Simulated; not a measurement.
**What a change of settings does: LaSe (CsCl type)**

First run: DFT, PBEsol, all-electron LAPW, scalar-relativistic.

Command: `dft run input.yaml --threads 1 --pin off --max-ram 2048MiB --backend cpu --events-out ev --progress --plain --runs-dir out` It took 22 s on 1 thread of Arm Neoverse V1 (shared host), peak memory 0.33 GiB.

```yaml
crystal:
  lattice:
    - [3.591306449, 0.0, 0.0]
    - [0.0, 3.591306449, 0.0]
    - [0.0, 0.0, 3.591306449]
  atoms:
    - { symbol: La, position: [0.0, 0.0, 0.0] }
    - { symbol: Se, position: [0.5, 0.5, 0.5] }
kpoints:
  mp_grid: { grid: [11, 11, 11] }
  band_path:
    path:
      - [0.0, 0.0, 0.0]
      - [0.0, 0.5, 0.0]
      - [0.5, 0.5, 0.0]
      - [0.0, 0.0, 0.0]
      - [0.5, 0.5, 0.5]
      - [0.0, 0.5, 0.0]
      - [0.5, 0.5, 0.5]
      - [0.5, 0.5, 0.0]
    npoints: 8
scf:
  occupations: { method: fermi_dirac, width: 0.1 }
hamiltonian:
  xc: pbesol
  pseudopotentials: { kind: all_electron, lapw: { basis_error: 0.001 } }
output:
  forces: true
  stress: true
  eigenvalues: true
  populations: true
  dos: { projected: true, de: 0.2, e_range: [-14, 8] }
```

The cell comes from a relaxation on PAW files under the same functional, begun from a prototype that needn't be the stable phase.

This run: volume at 0.95 of the series' base cell.

It converges in 9 SCF iterations at a pressure of 4.45 GPa.

The input is then changed:

```diff
   atoms:
-    - { symbol: La, position: [0.0, 0.0, 0.0] }
-    - { symbol: Se, position: [0.5, 0.5, 0.5] }
+    - { symbol: La, position: [0.0, 0.0, 0.0], spin: 1.0 }
+    - { symbol: Se, position: [0.5, 0.5, 0.5], spin: 1.0 }
 kpoints:
   populations: true
-  dos: { projected: true, de: 0.2, e_range: [-14, 8] }
+magnetization:
+  spin_polarized: true
```

Task: What does the second run give?

Result: It converges in 13 SCF iterations at a pressure of 4.45 GPa, cell moment 0.00 μB.
